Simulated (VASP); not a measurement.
A run of VASP 6.6.1:

The input INCAR:

```
ALGO     = Normal         # electronic algorithm
EDIFF    = 1E-7           # SCF threshold, eV
ENCUT    = 520            # plane-wave cutoff, eV
GGA      = PE             # functional
ISIF     = 2              # what is computed and relaxed
ISMEAR   = -1             # smearing method
LASPH    = True           # aspherical terms in the spheres
LCHARG   = False          # write CHGCAR
LREAL    = False          # projectors in reciprocal space
LWAVE    = False          # write WAVECAR
NBANDS   = 14             # bands
NELM     = 60             # most SCF steps
PREC     = Accurate       # precision mode
SIGMA    = 0.05           # smearing width, eV
```

The input KPOINTS:

```
k-points
0
Gamma
  8 8 5
```

File POSCAR:

```
Mg2Al3
1.0
    3.7536466600      0.0000000000      0.0000000000
   -1.8768233300      3.2507533600      0.0000000000
    0.0000000000      0.0000000000      5.9976167100
Mg Al
2 3
Direct
    0.6666666700      0.3333333300      0.7509273300
    0.3333333300      0.6666666700      0.2490726700
    0.6666666700      0.3333333300      0.3532644500
    0.3333333300      0.6666666700      0.6467355500
    0.0000000000      0.0000000000      0.0000000000
```

Potentials or basis: VASP PAW PBE potentials, release 64 (Mg, Al).

The run is started by

```bash
$ cat potpaw_PBE.64/Mg/POTCAR potpaw_PBE.64/Al/POTCAR > POTCAR
$ mpirun -np 1 vasp_std > vasp.out
```

Hardware: 1 thread of Intel(R) Xeon(R) Platinum 8488C (Sapphire Rapids), on a shared host.

**Question.** Estimate the wall time of this run.

**Answer.** Run time: 50 s on 1 thread of Intel(R) Xeon(R) Platinum 8488C (Sapphire Rapids) (shared host), peak memory 0.19 GiB. Counts: scf iterations 14, k points 40.
